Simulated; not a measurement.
The calculation used an electronic-structure code, DFT PBE, scalar-relativistic, plane waves, PAW. Cutoff 420 eV, Γ-centred meshes of about 0.25 Å⁻¹ or finer for metals and 0.3 Å⁻¹ for insulators (2π included), Gaussian smearing. No spin polarisation.

Relaxed structures of Pd2W2Se, with energies over the first row. Coordination counts Pd or W atoms around Se (for each partner element, those within 1.25 times its shortest distance or 1.15 times the sum of covalent radii, where it is the nearest in units of that sum or under 1.3).

| # | form | sites | V (Å³/atom) | coordination | ΔE (meV/atom) |
| --- | --- | --- | --- | --- | --- |
| 1 | I4/mmm | Pd 4e; W 4e; Se 2a | 16.4 | Se 8 | 0 |
| 2 | P-4 | Pd 4h; W 4h; Se 1a, 1d | 16.5 | Se 8 | 281 |

A further structure, relaxed alike:

```
CELL_PARAMETERS angstrom
2.92379 0.00000 0.00000
-1.46189 2.53207 0.00000
0.00000 0.00000 10.72644
ATOMIC_POSITIONS crystal
Pd 0.33333 0.66667 0.60812
Pd 0.66667 0.33333 0.39188
W 0.66667 0.33333 0.80654
W 0.33333 0.66667 0.19346
Se 0.00000 0.00000 0.00000
```

Task: Where does it fall in the ranking, and at what energy?

Result: It falls between rows 1 and 2, 174 meV/atom above row 1, with space group P-3m1 (No. 164) and 15.9 Å³/atom. Counting Pd or W atoms around Se, this cell has Se 6 and row 1 has Se 8. Pd has 3 W at 2.72 Å and 9 Pd at 2.87–2.92 Å; W has 3 Se at 2.67 Å, 3 Pd at 2.72 Å and 6 W at 2.92 Å; Se has 6 W at 2.67 Å and 6 Se at 2.92 Å.

Even the lowest cell shown lies +0.07 eV/atom against the elements' standard structures at this level. Spin–orbit coupling, which can matter for W, is left out. Trial moments fell under 0.15 μB along the way in I4/mmm, P-3m1 and P-4; another start might hold them. Cells relaxed within their symmetry can be saddle points. Some candidate types were left out of the draw beforehand, so a known form may be missing.

Wall times with 5 to 10 atoms in the input, where recorded: PBE single point (6 runs), 8.6 to 79 s each; PBE cell relaxation (3 runs), 46 s to 5.3 min each. They ran on one thread of Intel Xeon Platinum 8375C (Ice Lake). Launch command: `dft run input.yaml --threads 1 --pin off --max-ram 2560MiB --backend cpu --events-out ev --progress --plain --runs-dir out`. This isn't a like-for-like benchmark. The hosts were shared, and the program was a development build.
